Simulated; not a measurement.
Theory: DFT PBE, scalar-relativistic, plane waves, PAW. All cells share a 420 eV cutoff and Γ-centred k meshes spaced at most about 0.3 Å⁻¹ (about 0.25 or finer for metals, 2π included). Spin is collinear in cells that carry moments; the others ran without spin or lost their moments.

Each guess is relaxed in cell and atoms at zero pressure, on a coarse mesh first where it starts far from rest and then on a converged one. The steps can't lower the symmetry of the start, but it can rise. Energies are static (0 K, no zero-point motion).

Two unrelaxed guesses for NbRu₂N₃:

A. (collinear spin from parallel moments)

```
CELL_PARAMETERS angstrom
4.99586 0.00000 0.00000
-2.49793 4.32654 0.00000
0.00000 0.00000 3.01494
ATOMIC_POSITIONS crystal
Nb 0.00000 0.00000 0.00000
Ru 0.66667 0.33333 0.00000
Ru 0.33333 0.66667 0.00000
N 0.50000 0.50000 0.50000
N 0.50000 0.00000 0.50000
N 0.00000 0.50000 0.50000
```

B. (collinear spin from parallel moments)

```
CELL_PARAMETERS angstrom
4.29241 0.00000 0.00000
0.00000 4.29241 0.00000
0.00000 0.00000 4.00585
ATOMIC_POSITIONS crystal
Nb 0.50000 0.50000 0.50000
Ru 0.00000 0.00000 0.00000
Ru 0.50000 0.50000 0.00000
N 0.00000 0.50000 0.00000
N 0.50000 0.00000 0.00000
N 0.00000 0.00000 0.50000
```

**Question.** Which guess leads to the lower structure, and by how much?

**Answer.** A ends lower, by 189 meV/atom. A: P6/mmm at 10.9 Å³/atom → P6/mmm at 11.0 Å³/atom; B: P4/mmm at 12.3 Å³/atom → P4/mmm at 13.0 Å³/atom. Counting N atoms around Nb and Ru (those within 1.25 times the shortest such distance or 1.15 times the sum of covalent radii, 1.27 where that leaves under three; a plus sign parts nearer from farther groups; the shortest distance is added where it exceeds 1.18 times the sum of covalent radii), the end of A has Nb 12 from 2.9 Å, Ru 6 and the end of B has Nb 4+8 from 2.8 Å, Ru 4. End of A. Conventional cell: a = 5.060 Å, c = 2.966 Å. Nb has 6 Ru at 2.92 Å, 12 N at 2.93 Å and 2 Nb at 2.97 Å; Ru is surrounded by 6 N at 2.08 Å, 5 Ru at 2.92–2.97 Å and 3 Nb at 2.92 Å; N has 4 Ru at 2.08 Å, 4 N at 2.53 Å and 4 Nb at 2.93 Å. End of B. Conventional cell: a = 3.929 Å, c = 5.065 Å. Around Nb lie 2 Ru at 2.53 Å, 4 N at 2.78 Å and 8 N at 3.21 Å; Ru on its first site is surrounded by 4 N at 1.96 Å and 2 N at 2.53 Å; around N on a site of symmetry mmm lie 4 Ru at 1.96 Å, 4 N at 2.78 Å, 4 N at 3.21 Å and 4 Nb at 3.21 Å; 2 more sites not described.

Ends held by symmetry can be saddle points. Neither end is the lowest form computed: that has space group Cmmm (No. 65) and lies 0.81 eV/atom below the better end. Even the lowest of the cells shown lies +0.98 eV/atom against the elements. Another magnetic order may lie lower. Some types were kept out of the candidates beforehand, so the set may lack a known form.
